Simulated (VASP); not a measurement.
# InAs (F-43m) in VASP: notebook, part 2 of 2

VASP 6.6.1.

## 4. Single point, r2SCAN

This run uses another cell than the first one, of 27.36 Å³/atom.

POSCAR reads:

```
InAs
1.0
    0.0000000000      3.0132110500      3.0132110500
    3.0132110500      0.0000000000      3.0132110500
    3.0132110500      3.0132110500      0.0000000000
In As
1 1
Direct
    0.0000000000      0.0000000000      0.0000000000
    0.2500000000      0.2500000000      0.2500000000
```

INCAR.step1 reads:

```
ALGO = Normal
EDIFF = 1E-5
ENCUT = 550
GGA = PE
GGA_COMPAT = False
ISMEAR = -1
LASPH = True
LCHARG = False
LREAL = False
LWAVE = True
NBANDS = 16
NELM = 120
PREC = Accurate
SIGMA = 0.1
```

INCAR.step2 reads:

```
ALGO = Normal
EDIFF = 1E-6
ENCUT = 550
GGA_COMPAT = False
ISIF = 2
ISMEAR = -1
ISTART = 1
LASPH = True
LCHARG = True
LELF = True
LMIXTAU = True
LREAL = False
LVHAR = True
LWAVE = False
METAGGA = R2SCAN
NBANDS = 16
NELM = 120
PREC = Accurate
SIGMA = 0.1
```

KPOINTS reads:

```
k-points
0
Gamma
  10 10 10
```

Potentials or basis: VASP PAW PBE potentials, release 64 (In_d, As).

Run with:

```
$ cat potpaw_PBE.64/In_d/POTCAR potpaw_PBE.64/As/POTCAR > POTCAR
$ cp INCAR.step1 INCAR
$ mpirun -np 1 vasp_std > vasp.out
$ cp INCAR.step2 INCAR
$ mpirun -np 1 vasp_std > vasp.out
```

OUTCAR:

```text
EDIFF = 1E-6
   ENCUT = 550
   ISIF = 2
   ISMEAR = -1
   ISTART = 1
   LASPH = True
   LREAL = False
   METAGGA = R2SCAN
   NELM = 120
   PREC = Accurate

 ion  position               nearest neighbor table
   1  0.000  0.000  0.000-   2 2.61   2 2.61   2 2.61   2 2.61
   2  0.250  0.250  0.250-   1 2.61   1 2.61   1 2.61   1 2.61

  LATTYP: Found a face centered cubic cell.
 ALAT       =     6.0264221000

  Lattice vectors:

 A1 = (   0.0000000000,   3.0132110500,   3.0132110500)
 A2 = (   3.0132110500,   0.0000000000,   3.0132110500)
 A3 = (   3.0132110500,   3.0132110500,   0.0000000000)

Analysis of symmetry for initial positions (statically):
=====================================================================
 Subroutine PRICEL returns:
 Original cell was already a primitive cell.

 Routine SETGRP: Setting up the symmetry group for a
 face centered cubic supercell.

 Subroutine GETGRP returns: Found 24 space group operations
 (whereof 24 operations were pure point group operations)
 out of a pool of 48 trial point group operations.

The static configuration has the point symmetry T_d .

Analysis of symmetry for dynamics (positions and initial velocities):
=====================================================================
 Subroutine PRICEL returns:
 Original cell was already a primitive cell.

 Routine SETGRP: Setting up the symmetry group for a
 face centered cubic supercell.

 Subroutine GETGRP returns: Found 24 space group operations
 (whereof 24 operations were pure point group operations)
 out of a pool of 48 trial point group operations.

The dynamic configuration has the point symmetry T_d .

 Subroutine INISYM returns: Found 24 space group operations
 (whereof 24 operations are pure point group operations),
 and found     1 'primitive' translations

----------------------------------------------------------------------------------------

                                     Primitive cell

  volume of cell :      54.7165

[... 103 lines left out ...]
   ISMEAR =    -1;   SIGMA  =   0.10  broadening in eV -4-tet -1-fermi 0-gaus
   EFERMI_NEDOS =   21; number of points for ismear=-14 and -15
   IALGO  =     38    algorithm
   IMIX   =      4    mixing-type and parameters
     AMIX     =   0.40;   BMIX     =  1.00
     AMIX_MAG =   1.60;   BMIX_MAG =  1.00
  volume/ion in A,a.u.               =      27.36       184.62
  Fermi-wavevector in a.u.,A,eV,Ry     =   1.130124  2.135625 17.377094  1.277180
  Thomas-Fermi vector in A             =   2.266820
   LORBIT       =      0    0 simple, 1 ext, 2 COOP (PROOUT), +10 PAW based schemes
   METAGGA = R2SCAN    functional components
   LHFCALC =     F    Hartree Fock is set to
   AEXX    =    0.0000 exact exchange contribution
   IVDW    =     0    specifies the selected vdW correction
   LEPSILON=     F    determine dielectric tensor
   LRPA    =     F    only Hartree local field effects (RPA)
 non-spin polarized calculation
  energy-cutoff  :      550.00
  volume of cell :       54.72
 maximum number of plane-waves:      1639
 NGX is ok and might be reduce to    36

 number of electron      18.0000003 magnetization

 Free energy of the ion-electron system (eV)
  ---------------------------------------------------
  ext. energy  EPLUGINS =         0.00000000
  ---------------------------------------------------
  free energy    TOTEN  =       -38.04372391 eV

  energy without entropy =      -38.04305100  energy(sigma->0) =      -38.04338745

 E-fermi :   4.6826     XC(G=0):  -9.7050

 val. band max:        4.3773369239   @ k =   0.0000   0.0000   0.0000
 cond. band min:       4.6842271085   @ k =   0.0000   0.0000   0.0000
 fundamental gap:      0.3068901845
 Fermi energy:         4.6825969666

 k-point     1 :       0.0000    0.0000    0.0000
  band No.  band energies     occupation
      1     -10.4911      2.00000
      2     -10.4911      2.00000
      3     -10.4911      2.00000
      4     -10.3384      2.00000
      5     -10.3384      2.00000
      6      -7.9922      2.00000
[... 433 lines left out ...]
      3     -10.4209      2.00000
      4     -10.3675      2.00000
      5     -10.3192      2.00000
      6      -6.4291      2.00000
[... 8 lines left out ...]
     15      16.0678      0.00000
     16      17.2009      0.00000

 [... further k-points ...]
[... 5 lines left out ...]
  --------------------------------------------------------------------------------------
  -------------------------------------------------------------------------------------
  Total        0.8898235      0.8898235      0.8898235      0.0000000      0.0000000     -0.0000000
  in kB       26.0552831     26.0552831     26.0552831      0.0000000      0.0000000     -0.0000000
  external PRESSURE =      26.0552831 kB  Pullay stress =       0.0000000 kB

 VOLUME and BASIS-vectors are now :
 -----------------------------------------------------------------------------
  energy-cutoff  :      550.00
  volume of cell :       54.72
      direct lattice vectors                 reciprocal lattice vectors
     0.000000000  3.013211050  3.013211050    -0.165935937  0.165935937  0.165935937
     3.013211050  0.000000000  3.013211050     0.165935937 -0.165935937  0.165935937
     3.013211050  3.013211050  0.000000000     0.165935937  0.165935937 -0.165935937

 POSITION                                       TOTAL-FORCE (eV/Angst)
 -----------------------------------------------------------------------------------
      0.00000      0.00000      0.00000        -0.000000     -0.000000     -0.000000
      1.50661      1.50661      1.50661         0.000000      0.000000      0.000000
 -----------------------------------------------------------------------------------
    total drift:                                0.000000      0.000000      0.000000

  FREE ENERGIE OF THE ION-ELECTRON SYSTEM (eV)
  ---------------------------------------------------
  free  energy   TOTEN  =       -38.0437239087 eV

  energy  without entropy=      -38.0430509994  energy(sigma->0) =      -38.04338745
```

Wall time 4.1 min (1 thread of AMD EPYC (Zen 3), shared host); peak memory 0.21 GiB.

Results:

| Quantity | Value |
| --- | --- |
| Free energy | -38.0437 eV |
| Pressure | 2.6 GPa |
| Band gap on the k mesh | 0.31 eV |

Caveat: semilocal functionals underestimate gaps, and a narrow one can read as zero; the PAW data sets were made with another functional, which shifts forces and pressure a little; spin-orbit coupling is left out, which moves the levels of the heavy elements.

## 5. Summary

```csv
cell,gap on the mesh (eV),pressure (GPa)
"a = 4.377 Å, angles 60.0°, 2 atoms",none,-2.0
"a = 4.320 Å, angles 60.0°, 2 atoms",0.08,0.0
"a = 4.261 Å, angles 60.0°, 2 atoms",0.31,2.6
```

Alike in all rows: task single point; level r2SCAN; potentials or basis VASP PAW PBE potentials, release 64 (In_d, As); no spin polarisation; k mesh 10 × 10 × 10; cutoff (eV) 550; smearing fermi-dirac 0.1 eV.

Caveats: semilocal functionals underestimate gaps, and a narrow one can read as zero; the PAW data sets were made with another functional, which shifts forces and pressure a little; spin-orbit coupling is left out, which moves the levels of the heavy elements; the smearing spreads over this small gap (at least some runs).

Absolute energies hang on the potentials; compare differences alone.

## 6. Against experiment

Step 3. A measured gap of InAs is 0.418 eV (direct; 4.2 K; a printed reference work, data compilation); the calculated 0.08 eV misses it by -0.34 eV. Spin-orbit coupling on As, In is left out. The value is that of r2SCAN, without temperature or zero-point motion.

The gap in the log of VASP goes by the Fermi energy; the results here count the filled bands.